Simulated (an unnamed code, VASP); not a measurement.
## Two plane-wave programs on In2Se

```
Se In
1.0
     0.00000    3.68063    3.68063
     3.68063    0.00000    3.68063
     3.68063    3.68063    0.00000
Se In
1 2
Direct
  0.00000 0.00000 0.00000
  0.25000 0.25000 0.25000
  0.75000 0.75000 0.75000
```

The cell was built by a generator and needn't be a form met in nature.

Alike in both runs: functional PBE; k mesh 5 × 5 × 5; no spin polarisation.

The unnamed code relaxed the structure, and its values are those at the end. VASP's run is a single point on that final structure, the one shown.

|  | VASP | unnamed code |
| --- | --- | --- |
| version | VASP 6.6.1 | unnamed code |
| potentials or method | VASP PAW PBE potentials, release 64 (Se, In_d) | PAW plane waves |
| plane-wave cutoff (eV) | 520 | 420 |
| occupations | tetrahedron | tetrahedron-uncorrected |
| valence electrons in the cell | 32 | 42 |

|  | VASP | unnamed code | unnamed code less VASP |
| --- | --- | --- | --- |
| gap on the k mesh at the Fermi level (eV) | 0.28 | 0.28 | 0.000 |
| pressure (GPa) | 0.0 | 0.0 | +0.01 |

The two sets of potentials don't hold the same shells in valence. The unnamed code warned: «band_table_not_solved_further».

Caveats: spin-orbit coupling is left out, which moves the levels of the heavy elements; an odd mesh through Γ misses points on the zone boundary, where band edges often lie. PBE gaps usually lie below the measured ones, often by a third to a half.
